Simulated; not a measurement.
The elements of this relaxed trial crystal are hidden behind letters.

```
lattice vectors (Å)
   6.4290    0.0000    0.0000
   0.0000    6.4290    0.0000
   0.0000    0.0000    6.4290
fractional positions
X 0.5000 0.0000 0.0000
X 0.0000 0.0000 0.5000
X 0.0000 0.5000 0.0000
Z 0.5000 0.5000 0.5000
Q 0.2573 0.7427 0.2573
Q 0.2573 0.2573 0.7427
Q 0.7427 0.7427 0.7427
Q 0.7427 0.2573 0.2573
```

Theory: DFT PBE, scalar-relativistic, plane waves, PAW. Settings of the last relaxation (8-atom cell): 420 eV, 4×4×4 k points, Gaussian smearing of 0.02 eV, no spin polarisation.

```
Space group                              : P-43m (No. 215)
Conventional cell                        : a = 6.429 Å
Volume per atom                          : 33.22 Å³
Density                                  : 4.05 g/cm³
Energy over the elements                 : −0.767 eV/atom
Gap on the 4×4×4 mesh of the 8-atom cell : 1.81 eV
```

Energies are uncorrected and count from the elements' standard states at the same level.

Q: X is an s-block element of period 3, Z is a d-block element of period 4 and Q is a p-block element of period 5. Which elements are they?

A: X = Mg, Z = Zn, Q = Te, so the formula is Mg3ZnTe4. Density times volume gives a mean mass of 4.05 × 33.22/1.6605 = 81.0 u per atom, and this set has 81.1 u. Among the elements that the hints allow, noble gases aside, only these give it. Mg is surrounded by 4 Te at 2.81 Å; Zn is surrounded by 4 Te at 2.70 Å; around Te lie 1 Zn at 2.70 Å and 3 Mg at 2.81 Å.

These runs have no spin–orbit coupling, which can matter for Te. Kohn–Sham gaps at this level usually fall short of measured ones. The missing spin–orbit coupling can work the other way here. A later test with randomly moved atoms came back to the same energy, though modes that don't fit the test's cell weren't probed.

Wall times with 8 atoms in the input, where recorded: PBE single point, 1.7 s; PBE cell relaxation, 4.2 s. They ran on 4 threads of AMD EPYC 9R45 (Zen 5). Launch command: `dft run input.yaml --threads 4 --pin off --max-ram 8192MiB --backend cpu --events-out ev --progress --plain --runs-dir out`. This isn't a like-for-like benchmark. The hosts were shared, and the program was a development build.
